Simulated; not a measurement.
input.yaml

```yaml
crystal:
  lattice:
    - [0.0, 3.0018319188, 3.0018319188]
    - [3.0018319188, 0.0, 3.0018319188]
    - [3.0018319188, 3.0018319188, 0.0]
  atoms:
    - { symbol: Li, position: [0.125, 0.125, 0.125] }
    - { symbol: Li, position: [0.875, 0.875, 0.875] }
hamiltonian:
  xc: rpbe
  pseudopotentials:
    kind: paw
    paw:
      Li: "pseudopotentials/Li.paw"
basis:
  ecutwfc: 420
  fft_grid_basis: typed
kpoints:
  mp_grid: { grid: [10, 10, 10], shift: [0, 0, 0] }
magnetization:
  spin_polarized: false
scf:
  occupations: { method: fermi_dirac, width: 0.1 }
  lower_state_search: "off"
output:
  stress: true
  write_density: true
  write_potential: true
  elf: true
  volumetric_format: npy
```

Terminal output

```
Engine: dft, aarch64-unknown-linux-gnu
Pseudopotentials: kind: paw
Pseudopotential: Li, paw, valence charge 3, recommended cutoff 420 eV (normal) 
Functional definition: RPBE
  parameter kappa = 0.804
  parameter beta = 0.06672455060314922
  exchange = rpbe_x(kappa = kappa, mu = beta*pi^2/3)
  correlation = pbe_c(beta = beta)
Crystal: 2 atoms, lattice volume = 54.099 Å³
Basis set: ecut = 420 eV, 1067 PW (Γ)
Bands: 7, of which v1, the nominal top of the filled ones, is band 3 counted from 1 (2 counted from 0)
Symmetry: 48 space group operations
Space group: Fd-3m (ITA 227), of the structure as read, at distance tolerance 3.8e-5 Å
k-points: 47 of 1000
Non-local potential: Li, projectors of the file, l = 0: 3, l = 1: 2, l = 2: 1
PAW form: soft (Blöchl's): semilocal exchange-correlation on the pseudo side does not see the compensation charge
PAW one-centre angular grid: Li, 110 points (default); XC on 64 Gauss nodes
Initial density: superposition of atomic densities (neutral atoms: chi_scale 0, normalization atom), corrected by the library's trained network
Initial wavefunctions: pseudopotential atomic-orbital guess
Functional: x = rpbe, c = pbe(β = 0.06672455060314922)
SCF iter   1: F=—  HF=-409.876877 eV  |F-HF|=—  |Δ(HF+E_count)|=         —  Δρ=1.72e-3  dr2=3.00e-3  ethr=1.77e-3  ⟨swp⟩=4.2  Hψ=2281  notcnv=0
SCF iter   2: F=—  HF=-409.876742 eV  |F-HF|=—  |Δ(HF+E_count)|=   1.35e-4  Δρ=1.19e-3  dr2=1.61e-3  ethr=5.00e-5  ⟨swp⟩=1.0  Hψ=705  notcnv=0
SCF iter   3: F=—  HF=-409.876759 eV  |F-HF|=—  |Δ(HF+E_count)|=   1.67e-5  Δρ=1.51e-4  dr2=3.11e-5  ethr=2.68e-5  ⟨swp⟩=1.1  Hψ=338  notcnv=0
SCF iter   4: F=—  HF=-409.876752 eV  |F-HF|=—  |Δ(HF+E_count)|=   7.09e-6  Δρ=1.94e-5  dr2=1.35e-7  ethr=5.19e-7  ⟨swp⟩=1.0  Hψ=329  notcnv=0
iter 5 did not close the SCF: its close was put off for the readings that it lacked (scf_convergence_deferred on its scf_iter line)
SCF iter   5: F=-409.876752 eV  HF=-409.876752 eV  |F-HF|=1.78e-10  |Δ(HF+E_count)|=   1.12e-8  Δρ=9.95e-7  dr2=1.27e-9  ethr=2.24e-9  ⟨swp⟩=2.9  Hψ=499  notcnv=0
SCF iter   6: F=-409.876752 eV  HF=-409.876752 eV  |F-HF|=1.14e-13  |Δ(HF+E_count)|=  1.42e-10  Δρ=6.22e-8  dr2=4.58e-12  ethr=2.12e-11  ⟨swp⟩=3.9  Hψ=1154  notcnv=0
SCF 1 converged in 6 iterations: F = -409.876752 eV  dr2 = 4.58e-12
SCF converged after 6 iterations
Free energy (F): -409.876752 eV
Harris-Foulkes:  -409.876752 eV  (|F-HF|=1.14e-13)
Internal energy: -409.848354 eV  (E = F + TS)
E sigma→0 (E₀):  -409.862553 eV
Entropy (-TS):   -0.028398 eV (-14.199 meV/atom)
Fermi energy:    0.377141 eV
--- Per-component energies (eV) ---
  E_band       = -192.080914
  E_kinetic    = 41.264475
  E_local      = -294.719756  (includes V_loc(G=0)·N_el)
  E_nonlocal   = -66.603773
  E_hartree    = 89.176033
  E_xc         = -19.510263
  E_vxc        = -24.886900  (∫ρ·V_xc dr)
  E_paw        = -43.174141  (= ΣΔE_a)
  E_vpaw       = -25.487046  (= ΣTr[D̂ρ^β])
  E_aug_tail   = 0.000038  (compensation charges beyond the density's cutoff)
  E_ewald      = -116.280967
  E_smearing   = -0.028398  (= −TS)
  E_closure    = 0.000000  (closes the sum)
  Σ components = -409.876752   (vs F -409.876752, Δ=0.00e0)
--- Stress (GPa, compression-positive) ---
        0.043936      -0.000000      -0.000000
        0.000000       0.043936      -0.000000
       -0.000000       0.000000       0.043936
  P = ⅓ Tr σ = 0.0439 GPa (0.439 kbar)
--- Band table (eV; the first three rows and the last of 47) ---
  k-point 0: bands = ["-47.5655", "-47.5032", "-2.8901", "5.8372", "5.8372", "5.8372", "6.9008"]
  k-point 1: bands = ["-47.5643", "-47.5043", "-2.7909", "4.8127", "5.5174", "5.5174", "7.3073"]
  k-point 2: bands = ["-47.5611", "-47.5075", "-2.4943", "3.3765", "5.0752", "5.0752", "7.7700"]
  k-point 46: bands = ["-47.5341", "-47.5341", "0.9028", "0.9028", "1.6119", "1.6119", "7.6171"]
```

Time and hardware: the RPBE equation of state behind this (2 atoms in its input) needed 0.58 s of wall time on 2 threads of Arm Neoverse V2. The host was shared with other jobs. The program was a development build.
